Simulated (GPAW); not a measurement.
# GaF (P4/mmm) in GPAW: convergence with basis set

Aim: find how far basis set must go before the results for GaF settle, at PBE. This setting moves, with any that are tied to it; all else stays.

All numbers are computed with GPAW 26.7.0; they aren't measurements. Logs are shortened: lines on timing, memory, paths and dates and some standing lists are left out, and cuts for length are marked. The log counts tension as positive stress, the text compression.

## 1. The structure

The structure is tetragonal, space group P4/mmm (No. 123). Conventional cell: a = 2.888 Å, b = 2.888 Å, c = 3.916 Å, α = 90.00°, β = 90.00°, γ = 90.00°. Ga (site symmetry 4/mmm) has 8 F at 2.83 Å and 4 Ga at 2.89 Å as nearest neighbours. Around F (site symmetry 4/mmm) lie 8 Ga at 2.83 Å and 4 F at 2.89 Å.

The cell was built by a generator and needn't be a form met in nature.

## 2. With basis set lcao:sz(dzp)

File run.py:

```python
from ase.dft.bandgap import bandgap
from ase.io import read, write
from gpaw import GPAW

atoms = read('GaF.xyz')

calc = GPAW(mode='lcao',
            h=0.16,
            basis='sz(dzp)',
            xc='PBE',
            kpts={'size': (7, 7, 5), 'gamma': True},
            occupations={'name': 'fermi-dirac', 'width': 0.05},
            convergence={'density': 1e-05, 'energy': 1e-05},
            maxiter=100,
            txt='gpaw.txt')
atoms.calc = calc
energy = atoms.get_potential_energy()
forces = atoms.get_forces()
calc.write('gs.gpw')
write('result.traj', atoms)
print(f'Energy: {energy:.6f} eV')
print('Forces (eV/A):')
print(forces.round(4))
print('Fermi level:', round(calc.get_fermi_level(), 4), 'eV')
print(f'Gap: {bandgap(calc)[0]:.4f} eV, direct: {bandgap(calc, direct=True)[0]:.4f} eV')
```

File GaF.xyz:

```xyz
2
Lattice="2.8876551000 0.0000000000 0.0000000000 0.0000000000 2.8876551000 0.0000000000 0.0000000000 0.0000000000 3.9161309000" Properties=species:S:1:pos:R:3 pbc="T T T"
Ga     0.0000000000      0.0000000000      0.0000000000
F      1.4438275500      1.4438275500      1.9580654500
```

Potentials or basis: GPAW PAW data sets (gpaw-data 1.2.1), lcao:sz(dzp).

The run is started by

```console
OMP_NUM_THREADS=1 python run.py
```

gpaw.txt:

```text
__  _  _
 | _ |_)|_||  |
 |__||  | ||/\| - 26.7.0

Input parameters:
  mode=LCAO(),
  basis={'default': 'sz(dzp)'},
  convergence={'density': 1e-05, 'energy': 1e-05},
  h=0.16,
  kpts=MonkhorstPack(size=(7, 7, 5), gamma=True),
  maxiter=100,
  occupations=Occupations(name='fermi-dirac', width=0.05),
  xc=XC(name='PBE')
   .------.
  /|      |
 * |      |
 | | F    |
 | |      |
 | .------.
 |/      /
 Ga-----*

Atoms  # Å, Bohr magnetons
|   | symbol |        x |        y |        z |    initial magnetic moments |
|---|--------|----------|----------|----------|-----------------------------|
| 0 |     Ga | 0.000000 | 0.000000 | 0.000000 | ( 0.0000,  0.0000,  0.0000) |
| 1 |      F | 1.443828 | 1.443828 | 1.958065 | ( 0.0000,  0.0000,  0.0000) |

Unit cell  # Å
| periodic |        x |        y |        z |  lengths |    angles |
|----------|----------|----------|----------|----------|-----------|
|      yes | 2.887655 | 0.000000 | 0.000000 | 2.887655 | 90.000000 |
|      yes | 0.000000 | 2.887655 | 0.000000 | 2.887655 | 90.000000 |
|      yes | 0.000000 | 0.000000 | 3.916131 | 3.916131 | 90.000000 |

Number of symmetries: 16
Symmetry operations  # r_c * U_cc + t_c -> r_c
|    | kind |            matrix            |
|----|------|------------------------------|
|  0 |  E   |  1, 0, 0,  0, 1, 0,  0, 0, 1 |
|  1 |  σ   |  1, 0, 0,  0, 1, 0,  0, 0,-1 |
|  2 |  σ   |  1, 0, 0,  0,-1, 0,  0, 0, 1 |
|  3 |  C2  |  1, 0, 0,  0,-1, 0,  0, 0,-1 |
|  4 |  σ   |  0, 1, 0,  1, 0, 0,  0, 0, 1 |
|  5 |  C2  |  0, 1, 0,  1, 0, 0,  0, 0,-1 |
|  6 |  C4  |  0, 1, 0, -1, 0, 0,  0, 0, 1 |
|  7 |  S4  |  0, 1, 0, -1, 0, 0,  0, 0,-1 |
|  8 |  C4  |  0,-1, 0,  1, 0, 0,  0, 0, 1 |
|  9 |  S4  |  0,-1, 0,  1, 0, 0,  0, 0,-1 |
| 10 |  σ   |  0,-1, 0, -1, 0, 0,  0, 0, 1 |
| 11 |  C2  |  0,-1, 0, -1, 0, 0,  0, 0,-1 |
| 12 |  σ   | -1, 0, 0,  0, 1, 0,  0, 0, 1 |
| 13 |  C2  | -1, 0, 0,  0, 1, 0,  0, 0,-1 |
| 14 |  C2  | -1, 0, 0,  0,-1, 0,  0, 0, 1 |
| 15 |  i   | -1, 0, 0,  0,-1, 0,  0, 0,-1 |

BZ-sampling:
  Number of BZ points: 245
  Number of IBZ points: 30

  Monkhorst-Pack size: [7, 7, 5]
  Monkhorst-Pack shift: [0, 0, 0]

K-points  # in reciprocal-cell coordinates
|     |                                coordinates |     weight |
|-----|--------------------------------------------|------------|
|   0 | (  0.00000000,   0.00000000,   0.00000000) | 0.00408163 |
|   1 | (  0.00000000,   0.00000000,   0.20000000) | 0.00816327 |
|   2 | (  0.00000000,   0.00000000,   0.40000000) | 0.00816327 |
|   3 | (  0.14285714,   0.00000000,   0.00000000) | 0.01632653 |
|   4 | (  0.14285714,   0.00000000,   0.20000000) | 0.03265306 |
|   5 | (  0.14285714,   0.00000000,   0.40000000) | 0.03265306 |
|   6 | (  0.14285714,   0.14285714,   0.00000000) | 0.01632653 |
|   7 | (  0.14285714,   0.14285714,   0.20000000) | 0.03265306 |
|   8 | (  0.14285714,   0.14285714,   0.40000000) | 0.03265306 |
|   9 | (  0.28571429,   0.00000000,   0.00000000) | 0.01632653 |
| ... |                                            |            |
|  29 | (  0.42857143,   0.42857143,   0.40000000) | 0.03265306 |

basis functions: 8
Spin-components: 1 (collinear spins)
Bands:           8
Projectors:      10
Spin-degeneracy: 2
Datatype:        <class 'complex'>

Parallelization:
  kpt:    1
  domain: 1
  band:   1

Density:
  Valence electrons: 10.0
  Components: 1
  Grid points: [20 20 24]
  Charge: 0.0  # |e|

Potential:
  Grid points: [20 20 24]
[... 176 lines left out ...]

Potential:
  Grid points: [20 20 24]

species:
  Ga:
    name:    Gallium
    Z:       31.0
    valence: 3
    core:    28
    charge:  0.0  # [|e|]
    compensation charges:
      type: gauss
      rc: 0.37  # [Å]
      lmax: 2
    cutoffs:
      filter: 2.06  # [Å]
      core: 4.17  # [Å]
    projectors
    | kind |    occ | energy [eV] | rcut [Å] |
    |------|--------|-------------|----------|
    |   4s |  2.000 |      -8.945 |    1.164 |
    |   4p |  1.000 |      -2.580 |    1.164 |
    |    s |        |      18.266 |    1.164 |
    |    p |        |      24.631 |    1.164 |
    |    d |        |       0.000 |    1.164 |

    LCAO basis set for Ga:
      Name: sz(dzp)
      File: <dir>
      Number of radial functions: 2
      Number of spherical harmonics: 4
        l=0, rc=7.2656 Bohr: 4s-sz confined orbital
        l=1, rc=10.3438 Bohr: 4p-sz confined orbital
      Number of RI-basis functions 0

  F:
    name:    Fluorine
    Z:       9.0
    valence: 7
    core:    2
    charge:  0.0  # [|e|]
    compensation charges:
      type: gauss
      rc: 0.20  # [Å]
      lmax: 2
    cutoffs:
      filter: 1.14  # [Å]
      core: 0.74  # [Å]
    projectors
    | kind |    occ | energy [eV] | rcut [Å] |
    |------|--------|-------------|----------|
    |   2s |  2.000 |     -29.898 |    0.635 |
    |   2p |  5.000 |     -11.110 |    0.635 |
    |    s |        |      -2.687 |    0.635 |
    |    p |        |      16.102 |    0.635 |
    |    d |        |       0.000 |    0.635 |

    LCAO basis set for F:
      Name: sz(dzp)
      File: <dir>
      Number of radial functions: 2
      Number of spherical harmonics: 4
        l=0, rc=3.8594 Bohr: 2s-sz confined orbital
        l=1, rc=4.8750 Bohr: 2p-sz confined orbital
      Number of RI-basis functions 0

Reference energy: -55598.752314  # eV

eigensolver:
  <gpaw.new.lcao.eigensolver.LCAOEigensolver object>
density mixing:
  MSR1-Mixer
  Pratt-step length: 0.05
  Maximum mixing coefficient: 0.75
  Old densities: 10
  SVD Regularization: 0.005
  Good broyden scale: 1.0
  Trust region scale: 1.0
  Backstep threshold: 4.0
  History deletion threshold: 6.0
  Fourier metric: weight=20.0, sigma=0.015

occupation numbers:
  Fermi-Dirac:
    width: 0.0500  # eV

FastPoissonSolver using
    Stencil: 6*3+1=19 point O(h^6) finite-difference Laplacian
    FFT axes: [np.int64(0), np.int64(1), np.int64(2)]
    FST axes: []

xc functional:
  name: PBE with 2 nearest neighbor stencil
interpolation: tri-quintic # 5. degree polynomial

convergence criteria:
- Maximum integral of absolute [dens]ity change: 1e-05 electrons / valence electron
- Maximum [total energy] change in last 3 cyles: 1e-05 eV / valence electron
- Maximum integral of absolute [eigenst]ate change: 4e-08 eV^2 / valence electron
maximum number of iterations: 100

SCF iterations
|iter     | |      energy | eigst |  dens |
|---------|-|-------------|-------|-------|
|iter:   1| |   -7.472746 |      c|       |
|iter:   2| |   -7.109833 |      c| -0.88 |
|iter:   3| |   -6.048236 |      c| -0.93 |
|iter:   4| |   -5.915217 |      c| -1.29 |
|iter:   5| |   -5.947420 |      c| -1.81 |
|iter:   6| |   -5.904101 |      c| -1.55 |
|iter:   7| |   -5.903658 |      c| -2.57 |
|iter:   8| |   -5.903657 |      c| -3.74 |
|iter:   9| |   -5.903657c|      c| -4.21 |
|iter:  10| |   -5.903657c|      c| -5.18c|

Converged in 10 steps
Energy contributions relative to reference atoms: (reference = -55598.752314)

Energy contributions:
  Kinetic:          23.235543
  Coulomb:         -20.515523
  Zero:              0.116971
  External:          0.000000
  Xc:               -8.740647
  Entropy:          -0.000001
  Spinorbit:         0.000000
  ----------------------------
  Free energy:      -5.903658
  Extrapolated:     -5.903657

dipole moment: (-7.498310, -7.498310, -10.168931)  # |e|*Ang

Fermi level: 3.215
Eigenvalues  # (at kpt = [0.000, 0.000, 0.000])
| band index |      eig [eV] | occ [0-2] |
|------------|---------------|-----------|
|          0 |       -17.666 |     2.000 |
|          1 |        -3.931 |     2.000 |
|          2 |        -0.267 |     2.000 |
|          3 |         1.704 |     2.000 |
|          4 |         1.704 |     2.000 |
|          5 |         8.545 |     0.000 |
|          6 |        12.882 |     0.000 |
|          7 |        12.882 |     0.000 |

Gap: 1.121 eV
Transition (v -> c):
  (s=0, k=24, n=4, [0.43, 0.29, 0.00]) -> (s=0, k=18, n=5, [0.43, 0.00, 0.00])
Direct/indirect transitions are different
Direct gap: 1.661 eV
Transition at: (s=0, k=21, n=4, [0.43, 0.14, 0.00])

Forces  # eV/Ang
|        x |        y |       z |
|----------|----------|---------|
|  0.00000 |  0.00000 | 0.00000 |  # Ga   0
| -0.00000 | -0.00000 | 0.00000 |  # F    1

# Writing to gs.gpw (mode='')
```

Wall time 28 s (1 thread of Arm Neoverse V1, shared host); peak memory 0.17 GiB.

What came out:

* Free energy: -5.9037 eV
* Band gap on the k mesh: 1.12 eV, indirect (least direct gap 1.66 eV)

## 3. With basis set lcao:szp(dzp)

run.py, as its differences from that of step 2:

```diff
@@ -8,3 +8,3 @@
             h=0.16,
-            basis='sz(dzp)',
+            basis='szp(dzp)',
             xc='PBE',
```

GaF.xyz is that of step 2.

Potentials or basis: GPAW PAW data sets (gpaw-data 1.2.1), lcao:szp(dzp).

The run is started by

```console
OMP_NUM_THREADS=1 python run.py
```

Wall time 1.9 min (1 thread of Arm Neoverse V1, shared host); peak memory 0.19 GiB.

What came out:

```
Free energy            : -6.4085 eV
Band gap on the k mesh : 1.21 eV, indirect (least direct gap 1.92 eV)
```

## 4. With basis set lcao:dz(dzp)

run.py, as its differences from that of step 3:

```diff
@@ -8,3 +8,3 @@
             h=0.16,
-            basis='szp(dzp)',
+            basis='dz(dzp)',
             xc='PBE',
```

GaF.xyz is that of step 3.

Potentials or basis: GPAW PAW data sets (gpaw-data 1.2.1), lcao:dz(dzp).

The run is started by

```console
OMP_NUM_THREADS=1 python run.py
```

Run time: 42 s. Hardware: 1 thread of Arm Neoverse V1, shared host; peak memory 0.17 GiB.

Results:

```
Free energy            : -6.7812 eV
Band gap on the k mesh : 0.78 eV, indirect (least direct gap 1.89 eV)
```

## 5. With basis set lcao:dzp

run.py, as its differences from that of step 4:

```diff
@@ -8,3 +8,3 @@
             h=0.16,
-            basis='dz(dzp)',
+            basis='dzp',
             xc='PBE',
```

GaF.xyz is that of step 4.

Potentials or basis: GPAW PAW data sets (gpaw-data 1.2.1), lcao:dzp.

The run is started by

```console
OMP_NUM_THREADS=1 python run.py
```

Wall time 2.4 min (1 thread of Arm Neoverse V1, shared host); peak memory 0.19 GiB.

It converged, with:

- Free energy: -6.9344 eV
- Band gap on the k mesh: 0.77 eV, indirect (least direct gap 1.95 eV)

## 6. With basis set fd

run.py, as its differences from that of step 5:

```diff
@@ -6,5 +6,4 @@
 
-calc = GPAW(mode='lcao',
+calc = GPAW(mode='fd',
             h=0.16,
-            basis='dzp',
             xc='PBE',
@@ -12,2 +11,3 @@
             occupations={'name': 'fermi-dirac', 'width': 0.05},
+            nbands=13,
             convergence={'density': 1e-05, 'energy': 1e-05},
```

GaF.xyz is that of step 5.

Potentials or basis: GPAW PAW data sets (gpaw-data 1.2.1), fd.

The run is started by

```console
OMP_NUM_THREADS=1 python run.py
```

It took 28 s on 1 thread of Arm Neoverse V1, shared host; peak memory 0.25 GiB.

Results (log left out):

- Free energy: -7.2907 eV
- Band gap on the k mesh: 0.77 eV, indirect (least direct gap 1.99 eV)

## 7. With basis set pw

run.py, as its differences from that of step 6:

```diff
@@ -2,3 +2,4 @@
 from ase.io import read, write
-from gpaw import GPAW
+from ase.units import GPa
+from gpaw import GPAW, PW
 
@@ -6,4 +7,3 @@
 
-calc = GPAW(mode='fd',
-            h=0.16,
+calc = GPAW(mode=PW(800),
             xc='PBE',
@@ -18,2 +18,3 @@
 forces = atoms.get_forces()
+stress = atoms.get_stress()
 calc.write('gs.gpw')
@@ -23,2 +24,3 @@
 print(forces.round(4))
+print('Stress (GPa):', (stress / GPa).round(3))
 print('Fermi level:', round(calc.get_fermi_level(), 4), 'eV')
```

GaF.xyz is that of step 6.

Potentials or basis: GPAW PAW data sets (gpaw-data 1.2.1), pw.

The run is started by

```console
OMP_NUM_THREADS=1 python run.py
```

It took 11 s on 1 thread of Arm Neoverse V1, shared host; peak memory 0.15 GiB.

It converged, with:

```yaml
Free_energy: -7.1594 eV
Pressure: -5.4 GPa
Band_gap_on_the_k_mesh: 0.77 eV, indirect (least direct gap 2.00 eV)
```

## 8. The series at a glance

```
    basis set  energy less the tightest run, at zero smearing (meV/atom)  gap on the mesh (eV)  SCF cycles  CPU time (s)  peak memory (GiB)
 lcao:sz(dzp)                                                     627.88                 1.121          10            28               0.17
lcao:szp(dzp)                                                     375.43                 1.211          10           110               0.19
 lcao:dz(dzp)                                                     189.11                 0.780          11            42               0.17
     lcao:dzp                                                     112.53                 0.774          11           140               0.19
           fd                                                     -65.61                 0.767          12            28               0.25
           pw                                                       0.00                 0.767          11            11               0.15
```

Against the tightest run, the gap on the mesh stays within 0.01 eV from lcao:dzp on. Not settled before the last step: the energy (to 1 meV/atom). The tightest run that finished is the yardstick and may itself not be fully converged.

Caveats: an odd mesh through Γ misses points on the zone boundary, where band edges often lie.
